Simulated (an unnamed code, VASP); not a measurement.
## Two plane-wave programs on AlN

```xyz
4
Lattice="3.0888 0.0000 0.0000 -1.5444 2.6750 0.0000 0.0000 0.0000 4.9431" Properties=species:S:1:pos:R:3 pbc="T T T"
Al    0.0000    1.7833   -0.0099
Al    1.5444    0.8917    2.4616
N     0.0000    1.7833    1.8784
N     1.5444    0.8917    4.3499
```

The cell was built by a generator and isn't the measured one.

Alike in both runs: functional LDA; k mesh 9 × 9 × 6; occupations gaussian, width 0.02 eV; no spin polarisation.

The unnamed code relaxed the structure, and its values are those at the end. VASP's run is a single point on that final structure, the one shown.

```csv
,VASP,unnamed code
version,VASP 6.6.1,unnamed code
potentials or method,"VASP PAW LDA potentials, release 64 (Al, N)","scalar-relativistic, plane waves, PAW"
plane-wave cutoff (eV),520,420
valence electrons in the cell,16,16
```

|  | VASP | unnamed code | unnamed code less VASP |
| --- | --- | --- | --- |
| gap on the k mesh at the Fermi level (eV) | 4.42 | 4.42 | -0.007 |
| least direct gap on the mesh (eV) | 4.42 | 4.42 | -0.007 |
| pressure (GPa) | 0.6 | 0.0 | -0.64 |

Caveats: an odd mesh through Γ misses points on the zone boundary, where band edges often lie.

Cost of the runs:

|  | unnamed code | VASP |
| --- | --- | --- |
| wall time | 9.4 s | not given |
| run on | 4 threads | 1 core |
| processor | Intel Xeon at 2.7 GHz | Intel Xeon Platinum 8559C (Emerald Rapids) |
| launch command | `dft run input.yaml --threads 4 --pin off --max-ram 8192MiB --backend cpu --events-out ev --progress --plain --runs-dir out` | `mpirun -np 1 vasp_std > vasp.out` |

Each run was timed once on a host shared with other jobs, which can slow it. The unnamed code's time covers its whole relaxation, of 8 steps. The unnamed code was a development build.
